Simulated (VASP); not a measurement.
Crystal: LuFe2Si2.

```xyz
5
Lattice="0.0000 3.8613 0.0000 3.8613 0.0000 0.0000 1.9306 1.9306 -5.1248" Properties=species:S:1:pos:R:3 pbc="T T T"
Fe    1.9306    3.8613   -2.5624
Fe    3.8613    1.9306   -2.5624
Lu    0.0000    0.0000    0.0000
Si    1.9306    1.9306   -1.2812
Si    3.8613    3.8613   -3.8436
```

The cell was built by a generator and needn't be a form met in nature.

Base run:

```yaml
Program: VASP 6.6.1
Functional: revPBE
Potentials_or_basis: VASP PAW PBE potentials, release 64 (Fe, Lu, Si)
Cutoff: 520 eV
k_mesh: 5 × 5 × 5
Occupations: fermi-dirac, width 0.1 eV
Spin: no spin polarisation
```

Its results: band gap on the k mesh none (metal or under the smearing width); pressure -5.6 GPa; largest force 0.473 eV/Å.

Task: The run is repeated on the same cell with these changes: functional from revPBE to PBE; further incar settings from ALGO = Fast; EDIFF = 1e-06; NBANDS = 32 to ALGO = Normal; EDIFF = 1e-07; NBANDS = 32. What comes out?

Result: Band gap on the k mesh none (metal or under the smearing width); pressure -7.7 GPa; largest force 0.543 eV/Å.

Caveats: the PAW data sets were made with another functional, which shifts forces and pressure a little (some runs).

Wall time of the runs with 5 atoms in the input: PBE single point, 32 s; revPBE single point, 64 s. They ran on one MPI rank of Intel Xeon 6975P-C (Granite Rapids). Launch command: `mpirun -np 1 vasp_std > vasp.out`. The times give a sense of scale, and aren't a controlled comparison. The hosts were shared, so the times are rough.
